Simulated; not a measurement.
All numbers below come from DFT PBE, scalar-relativistic, plane waves, PAW. Settings: cutoff 420 eV, Γ-centred meshes spaced at most about 0.3 Å⁻¹, and about 0.25 Å⁻¹ or finer for metals (2π included), Gaussian smearing. No spin polarisation.

All energies are static (0 K, no zero-point motion).

Two relaxed structures of GeBr:

A. Space group P4/mmm (No. 123), tetragonal, a = 3.402 Å, c = 5.217 Å. Ge has 2 Br at 2.61 Å; Br has 2 Ge at 2.61 Å.

B. Space group R-3m (No. 166), trigonal, a = 3.559 Å, c = 13.405 Å. Ge has 6 Br at 3.04 Å and 6 Ge at 3.56 Å; Br is surrounded by 6 Ge at 3.04 Å and 6 Br at 3.56 Å.

Question: Which form is favoured at zero pressure, and by what margin per atom?

Answer: B is lower, by 119 meV/atom. A has space group P4/mmm (No. 123), 30.2 Å³/atom and no gap on its mesh; B has space group R-3m (No. 166), 24.5 Å³/atom and no gap. Counting Br atoms around Ge (those within 1.25 times the shortest such distance or 1.15 times the sum of covalent radii, 1.27 where that leaves under three; the shortest distance is added where it exceeds 1.18 times the sum of covalent radii), A has Ge 2 and B has Ge 6 from 3.0 Å. Even the lower one lies +0.09 eV/atom against the reference forms of the elements (uncorrected), so neither is stable at this level. Both come from invented guesses. The lowest form computed isn't among them: it has the nickel arsenide type, space group P6_3/mmc (No. 194), 28.1 Å³/atom and lies 46 meV/atom below the best shown.

Weakly bound directions are ill-defined at this level, which has no dispersion term (P4/mmm), and this can change margins and order among such cells. In P4/mmm, R-3m an odd number of electrons in the primitive cell allows no gap without spin; a larger cell or a magnetic state could open one. Cells relaxed within their symmetry can be saddle points. Some candidate types were left out of the draw beforehand, so a known form may be missing.
